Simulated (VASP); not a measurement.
SiS2:

```xyz
3
Lattice="3.2811 0.0000 0.0000 -1.6406 2.8415 0.0000 0.0000 0.0000 5.8925" Properties=species:S:1:pos:R:3 pbc="T T T"
Si    0.0000    0.0000    0.0000
S     0.0000    1.8944    1.3134
S     1.6406    0.9472    4.5792
```

The cell was built by a generator and needn't be a form met in nature.

Base run:

```yaml
Program: VASP 6.6.1
Functional: PBE
Potentials_or_basis: VASP PAW PBE potentials, release 64 (Si, S)
Cutoff: 520 eV
k_mesh: 9 × 9 × 4
Occupations: gaussian, width 0.01 eV
Spin: no spin polarisation
```

Its results: band gap on the k mesh 1.44 eV, indirect (least direct gap 2.02 eV); pressure 2.3 GPa; largest force 0.125 eV/Å.

Problem. The run is repeated on the same cell with these changes: functional from PBE to r2SCAN; further incar settings from ALGO = Normal; EDIFF = 1e-07; NBANDS = 15 to ALGO = Normal; EDIFF = 1e-06; NBANDS = 15. What comes out?

Solution. Band gap on the k mesh 1.80 eV, indirect (least direct gap 2.39 eV); pressure 0.5 GPa; largest force 0.080 eV/Å.

Caveats: an odd mesh through Γ misses points on the zone boundary, where band edges often lie; this functional lacks dispersion, which binds the layers, so the pressure and a relaxed spacing across them are unreliable (some runs); the PAW data sets were made with another functional, which shifts forces and pressure a little (some runs).

Wall time of the runs with 3 atoms in the input: PBE single point, 36 s; r2SCAN single point, 91 s. They ran on one MPI rank of Intel Xeon Platinum 8488C (Sapphire Rapids). Launch command: `mpirun -np 1 vasp_std > vasp.out`. This isn't a like-for-like benchmark. The hosts were shared with other jobs.
